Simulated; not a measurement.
## Screening candidate structures of Sn3GeP

Level of theory: DFT PBE, scalar-relativistic, plane waves, PAW. Each cell gets a short relaxation within its symmetry: 420 eV, a coarse mesh through Γ, smearing of 0.2 eV, at most 16 steps to 0.08 eV/Å and 0.8 GPa. No spin polarisation. Energies are free energies per atom, good to about 0.1 eV/atom between metallic cells, end volumes are rough, and groups of ends are read at 0.1 Å.

The candidates are structure types from databases with the species swapped, cells proposed by chemical analogy and random cells on Wyckoff sites, with guessed sizes.

| # | made from | sites | V start (Å³/atom) |
| --- | --- | --- | --- |
| 1 | NaNO3 cell (R-3c) | Sn 18e; Ge 6b; P 6a | 26.6 |
| 2 | random sites (Fm-3m) | Sn 24e; Ge 8c; P 4b, 4a | 26.9 |
| 3 | MnInO3 cell (P6_3/mmc) | Sn 4f, 2b; Ge 2d; P 2a | 23.1 |
| 4 | random sites (Cmmm) | Sn 4g, 2d; Ge 2c; P 2a | 28.3 |
| 5 | random sites (Pm-3m) | Sn 3c; Ge 1b; P 1a | 26.4 |
| 6 | random sites (P6/mmm) | Sn 3f; Ge 1a; P 1b | 23.6 |
| 7 | random sites (P4/mmm) | Sn 2h, 1d; Ge 1c; P 1a | 26.2 |
| 8 | random sites (P6/mmm) | Sn 6i; Ge 2d; P 2c | 30.2 |
| 9 | CsPdBr3 cell (Pm-3m) | Sn 3d; Ge 1b; P 1a | 21.4 |
| 10 | random sites (Pm-3m) | Sn 3c; Ge 1a; P 1b | 29.6 |
| 11 | PrBPt3 cell (P4mm) | Sn 2c, 1b; Ge 1b; P 1a | 23.3 |
| 12 | KNbO3 cell (Amm2) | Sn 2b, 4d; Ge 2a; P 2b | 20.1 |
| 13 | random sites (P6/mmm) | Sn 3f; Ge 1b; P 1a | 26.0 |
| 14 | proposed by analogy (Cmcm) | Sn 4c, 8f; Ge 4c; P 4a | 23.5 |
| 15 | random sites (P4/mmm) | Sn 2h, 1a; Ge 1b; P 1d | 26.2 |
| 16 | CsTlCl3 cell (Cm) | Sn 4b, 2a; Ge 2a; P 2a | 25.1 |
| 17 | proposed by analogy (R3m) | Sn 3a, 3a, 3a; Ge 3a; P 3a | 23.5 |
| 18 | proposed by analogy (Pm-3m) | Sn 3c; Ge 1a; P 1b | 23.5 |
| 19 | proposed by analogy (I4/mcm) | Sn 4a, 8h; Ge 4b; P 4c | 23.5 |
| 20 | random sites (P4mm) | Sn 1a, 1b, 1b; Ge 1a; P 1b | 27.8 |

Task: What does the screen give?

Result: The lowest end has space group R3m (No. 160) and 25.0 Å³/atom; only candidate 17 reaches it. The lowest start before relaxing, candidate 17, is that one. 3 other ends lie within 0.1 eV/atom of it, so the top isn't resolved yet.

| # | E start (eV/atom) | E end (eV/atom) | end group | V end (Å³/atom) | finished | same end as |
| --- | --- | --- | --- | --- | --- | --- |
| 17 | 0.06 | 0.00 | R3m | 25.0 | yes | - |
| 14 | 0.14 | 0.04 | Cmcm | 25.0 | yes | - |
| 16 | 1.03 | 0.08 | Cm | 28.4 | stopped early | - |
| 15 | 1.32 | 0.09 | P4/mmm | 25.6 | yes | - |
| 20 | 1.52 | 0.12 | P4/mmm | 25.2 | yes | 15 |
| 11 | 0.85 | 0.19 | P4mm | 31.0 | yes | - |
| 19 | 0.45 | 0.19 | I4/mcm | 27.0 | yes | - |
| 1 | 7.63 | 0.20 | R-3c | 27.9 | yes | - |
| 3 | 0.57 | 0.21 | P6_3/mmc | 29.7 | yes | - |
| 12 | 1.69 | 0.22 | Amm2 | 27.8 | stopped early | - |
| 4 | 1.05 | 0.22 | Cmmm | 26.4 | yes | - |
| 8 | 2.58 | 0.23 | P6/mmm | 32.6 | yes | - |
| 7 | 5.61 | 0.33 | P4/mmm | 27.5 | stopped early | - |
| 9 | 0.72 | 0.39 | Pm-3m | 27.4 | yes | - |
| 2 | 3.10 | 0.40 | Pm-3m | 28.4 | yes | 9 |
| 18 | 0.73 | 0.50 | Pm-3m | 29.7 | yes | - |
| 10 | 0.50 | 0.50 | Pm-3m | 29.6 | yes | 18 |
| 13 | 5.15 | 0.52 | P6/mmm | 32.6 | yes | - |
| 5 | 0.96 | 0.86 | Pm-3m | 30.4 | yes | - |
| 6 | 11.51 | 1.22 | P6/mmm | 25.7 | stopped early | - |

Energies count from the lowest end; groups are read at 0.1 Å. Cells stopped early, at the step cap or the time limit, are upper bounds. Ends are matched loosely, so a merged end can be a slightly distorted copy, and ends listed apart can be strained forms of one structure.

The runs shown took about 12 CPU minutes on Intel(R) Xeon(R) 6975P-C (Granite Rapids), a shared host. Some types were kept out of the candidates beforehand, so the set may lack a known form.
